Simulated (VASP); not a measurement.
TaTi:

```
CELL_PARAMETERS angstrom
1.63500 -2.31250 0.00000
1.63500 2.31250 0.00000
0.00000 0.00000 9.25000
ATOMIC_POSITIONS crystal
Ti 0.25000 0.75000 0.62500
Ti 0.75000 0.25000 0.37500
Ta 0.75000 0.25000 0.87500
Ta 0.25000 0.75000 0.12500
```

The cell was built by a generator and needn't be a form met in nature.

- Program: VASP 6.6.1
- Task: relaxation of cell and atoms
- Functional: PBE
- Potentials or basis: VASP PAW PBE potentials, release 64 (Ti_sv, Ta_pv)
- Cutoff: 520 eV
- k mesh: 8 × 8 × 3
- Occupations: gaussian, width 0.15 eV
- Spin: no spin polarisation

At the start: pressure 2.7 GPa; volume 17.49 Å³/atom.

Task: Where does the relaxation end?

Result: Over 6 steps the energy falls by 3.7 meV/atom and the volume is 17.81 Å³/atom (+1.9 %); space group Cmme (No. 67, to 0.05 Å).

The path:
| step | energy change (eV) | largest force (eV/Å) | pressure (GPa) | volume (Å³) |
| --- | --- | --- | --- | --- |
| 1 | 0.0000 | 0.2351 | 2.68 | 69.95 |
| 2 | 0.0068 | 0.0957 | -3.57 | 72.95 |
| 3 | -0.0126 | 0.1437 | -0.07 | 71.26 |
| 4 | -0.0127 | 0.1398 | -0.33 | 71.33 |
| 5 | -0.0128 | 0.1636 | -0.04 | 71.30 |
| 6 | -0.0149 | 0.0783 | -0.27 | 71.24 |

Final structure:
```
Ti Ta
1.0
     1.64911   -2.32054    0.00000
     1.64911    2.32054    0.00000
     0.00000    0.00000    9.30851
Ti Ta
2 2
Cartesian
  1.6491 1.1603 5.8202
  1.6491 -1.1603 3.4883
  1.6491 -1.1603 8.1327
  1.6491 1.1603 1.1758
```

The PBE cell relaxation behind this (4 atoms in its input) needed 2.7 min of wall time on one MPI rank of Intel Xeon Platinum 8259CL (Skylake/Cascade Lake). Launch command: `mpirun -np 1 vasp_std > vasp.out`. The host was shared with other jobs, which can slow a run.
